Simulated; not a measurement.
Run this with the program's Python interface and show what comes out.

The script, `prototypes_libe.py`:
```python
# -*- coding: utf-8 -*-
'''LiBe on common prototypes, each relaxed.'''

import warnings

import dft as az
import numpy as np
import spglib


def cscl(a_site, b_site, a):
    return (
        az.Lattice.cubic(a)
        .space_group(221)
        .atom(a_site, [0, 0, 0])
        .atom(b_site, [0.5, 0.5, 0.5])
    )


def rocksalt(a_site, b_site, a):
    return az.Crystal.rocksalt(a_site, b_site, a=a)


def nias(A, B, a):
    return (
        az.Lattice.from_parameters(a, a, 1.6 * a, alpha=90, beta=90, gamma=120)
        .space_group(194)
        .atom(A, [0, 0, 0])
        .atom(B, [1 / 3, 2 / 3, 0.25])
    )


def compute(name, crystal, relax=True):
    calc = (
        crystal.calculation()
        .functional('PBEsol')
        .basis(38 * az.Ry)
        .kpoints(spacing=0.27)
        .occupations('gaussian', width=0.05)
        .stress()
        .band_table()
    )
    if relax:
        calc = calc.relax(force_tolerance=0.01, cell=True)
    return calc.run(threads=1, backend='cpu')

def bulk_modulus(name, outcome, step=0.01):
    # B = -V dP/dV from the pressures of two uniformly scaled cells, atoms held at their fractions
    pressure = []
    for factor in (1 - step, 1.0, 1 + step):
        cell = az.Crystal(lattice=az.Lattice.of(outcome.lattice.cell_ang * factor ** (1 / 3)))
        for site in outcome.report['lattice']['sites']:
            cell = cell.atom(site['symbol'], site['position_frac'])
        pressure.append(np.trace(compute(name, cell, relax=False).report['stress_gpa']) / 3)
    slope, bend = (pressure[0] - pressure[2]) / (2 * step), abs(pressure[0] + pressure[2] - 2 * pressure[1])
    # a jump of mesh or basis between the cells shows as a kink: no modulus then
    return float(slope) if bend < 12 * step**2 * abs(slope) + 0.15 and abs(pressure[1]) < 1.5 else float('nan')

def relaxed_twice(name, crystal):
    # the second pass draws mesh and plane waves anew for the relaxed cell
    first = compute(name, crystal)
    again = az.Crystal(lattice=az.Lattice.of(first.lattice.cell_ang))
    for site in first.report['lattice']['sites']:
        again = again.atom(site['symbol'], site['position_frac'])
    return compute(name, again)


def volume_per_atom(outcome):
    return abs(np.linalg.det(outcome.lattice.cell_ang)) / len(outcome.lattice.sites)


def pressure_gpa(outcome):
    return float(np.trace(outcome.report['stress_gpa']) / 3)


def space_group(outcome):
    sites = outcome.report['lattice']['sites']
    kinds = sorted({site['symbol'] for site in sites})
    cell = (outcome.lattice.cell_ang, [site['position_frac'] for site in sites], [kinds.index(site['symbol']) for site in sites])
    return spglib.get_spacegroup(cell, symprec=0.01)

# starting lattice constants are rough guesses; the relaxation finds the rest
warnings.simplefilter('ignore', az.DeckWarning)

phases = {}
phases['CsCl'] = cscl('Li', 'Be', 2.81)
phases['rocksalt'] = rocksalt('Li', 'Be', 4.57)
phases['NiAs'] = nias('Li', 'Be', 3.23)

done = {}
for name, crystal in phases.items():
    done[name] = relaxed_twice(name, crystal)
    print(f'{name}: {done[name].report["energy_sigma0_ev"]:.4f} eV, {len(done[name].lattice.sites)} atoms')

energy = {name: o.report['energy_sigma0_ev'] / len(o.lattice.sites) for name, o in done.items()}
lowest = min(energy.values())
rows = [(name, len(o.lattice.sites), 1000 * (energy[name] - lowest), volume_per_atom(o), pressure_gpa(o), space_group(o), bulk_modulus(name, o)) for name, o in done.items()]
rows.sort(key=lambda row: row[2])
print('| phase | atoms | dE (meV/atom) | V (A^3/atom) | P (GPa) | space group | B (GPa) |')
print('| --- | --- | --- | --- | --- | --- | --- |')
for row in rows:
    print(f'| {row[0]} | {row[1]:d} | {row[2]:.1f} | {row[3]:.3f} | {row[4]:.2f} | {row[5]} | {row[6]:.0f} |')
```

```console
$ python prototypes_libe.py
CsCl: -292.5758 eV, 2 atoms
rocksalt: -291.6481 eV, 2 atoms
NiAs: -585.6336 eV, 4 atoms
| phase | atoms | dE (meV/atom) | V (A^3/atom) | P (GPa) | space group | B (GPa) |
| --- | --- | --- | --- | --- | --- | --- |
| NiAs | 4 | 0.0 | 10.719 | 0.00 | P6_3/mmc (194) | 55 |
| CsCl | 2 | 120.5 | 11.047 | 0.00 | Pm-3m (221) | 49 |
| rocksalt | 2 | 584.3 | 12.682 | -0.02 | Fm-3m (225) | 26 |
```

By space group at the end of each run: P6_3/mmc (+0 meV an atom, 10.7 Å³), Pm-3m (+121 meV an atom, 11.0 Å³) and Fm-3m (+584 meV an atom, 12.7 Å³).

What to keep in mind:
- Absolute energies stand on the zero of these potentials, so only differences at equal settings mean something.
- Pressure is positive in compression.
- The cells are built on prototypes, so most aren't the phase found in nature. Rows bear the name of their start, and a relaxation keeps or raises the symmetry. Differences under about 40 meV an atom lie within the error of mesh and functional.
- Timing: 58 s on 1 thread of Arm Neoverse V1, on a shared host, peak memory 0.41 GiB.

(A comment or docstring line of the script was reworded after the run, the code is as it ran; lines on the test bed's own set-up are left out of the output.)
